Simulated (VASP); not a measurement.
## MoSe2: single point with PBE+U

Crystal: MoSe2.

```
Mo Se
1.0
     3.74927    0.00000    0.00000
    -1.87464    3.24696    0.00000
     0.00000    0.00000   12.09671
Mo Se
2 4
Direct
  0.00000 0.00000 0.00000
  0.00000 0.00000 0.50000
  0.33333 0.66667 0.12600
  0.33333 0.66667 0.62600
  0.66667 0.33333 0.37400
  0.66667 0.33333 0.87400
```

Measurements of this composition are mostly on another form, of space group No. 194.

```json
{"Program": "VASP 6.6.1", "Task": "single point", "Functional": "PBE", "Potentials or basis": "VASP PAW PBE potentials, release 64 (Mo_sv, Se)", "Cutoff": "520 eV", "k mesh": "6 × 6 × 2", "Occupations": "gaussian, width 0.05 eV", "Spin": "collinear spin, ferrimagnetic start", "Starting moments": "[1.0, -0.5, 0.0, 0.0, 0.0, 0.0] μB", "Hubbard terms": "Mo d U = 5 eV"}
```

```
Pressure                                              : 0.8 GPa
Largest force                                         : 0.067 eV/Å
Band gap on the k mesh                                : none (metal or under the smearing width)
Net moment                                            : 0.00 μB per cell
Site moments                                          : Mo +2.63, -2.63; Se -0.19, +0.19 μB
Valence electrons inside the program's atomic spheres : Mo 12.13; Se 3.82
```

Forces on the atoms (eV/Å):
```
Mo   0.000  0.000  0.000
Mo   0.000  0.000  0.000
Se   0.000  0.000  0.067
Se   0.000  0.000  0.066
Se   0.000  0.000 -0.066
Se   0.000  0.000 -0.067
```

Stress tensor (GPa, compression positive):
```
0.99 0.00 0.00
0.00 0.99 0.00
0.00 0.00 0.34
```

Levels at points of the mesh, in eV from the Fermi level:
Spin up:
```tsv
k point	band 22	band 23	band 24	band 25	band 26	band 27	band 28	band 29	band 30	band 31
(0.00, 0.00, 0.00)	-0.61	0.03	0.03	0.34	0.34	0.45	2.73	2.73	3.17	3.62
(0.50, 0.00, 0.00)	-1.38	-1.32	-1.26	-0.88	-0.76	-0.68	1.92	3.49	3.68	4.04
(0.00, 0.00, 0.50)	-0.50	-0.07	0.06	0.06	0.30	0.30	2.73	2.73	3.23	3.65
(0.50, 0.00, 0.50)	-1.33	-1.21	-1.13	-1.05	-0.98	-0.66	1.94	3.56	3.77	3.99
```
Spin down:
```
           k point  band 23  band 24  band 25  band 26  band 27  band 28  band 29  band 30
(0.00, 0.00, 0.00)     0.03     0.03     0.34     0.34     0.45     2.73     2.73     3.18
(0.50, 0.00, 0.00)    -1.32    -1.26    -0.88    -0.76    -0.68     1.93     3.49     3.68
(0.00, 0.00, 0.50)    -0.07     0.06     0.06     0.30     0.30     2.73     2.73     3.23
(0.50, 0.00, 0.50)    -1.21    -1.13    -1.05    -0.98    -0.66     1.94     3.56     3.77
```

Eigenvalues of the final occupation matrices:
| site | spin | trace | eigenvalues |
| --- | --- | --- | --- |
| site 1 d | 1 | 3.18 | 0.40 0.40 0.73 0.82 0.82 |
| site 1 d | 2 | 0.60 | 0.04 0.05 0.05 0.23 0.23 |
| site 2 d | 1 | 0.60 | 0.04 0.05 0.05 0.23 0.23 |
| site 2 d | 2 | 3.18 | 0.40 0.40 0.73 0.82 0.82 |

Wall time 3.5 min on 1 thread of Intel(R) Xeon(R) 6975P-C (Granite Rapids) (shared host), peak memory 0.37 GiB.

Caveat: this functional lacks dispersion, which binds the layers, so the pressure and a relaxed spacing across them are unreliable. The state reached can hang on the start; a lower one may exist.
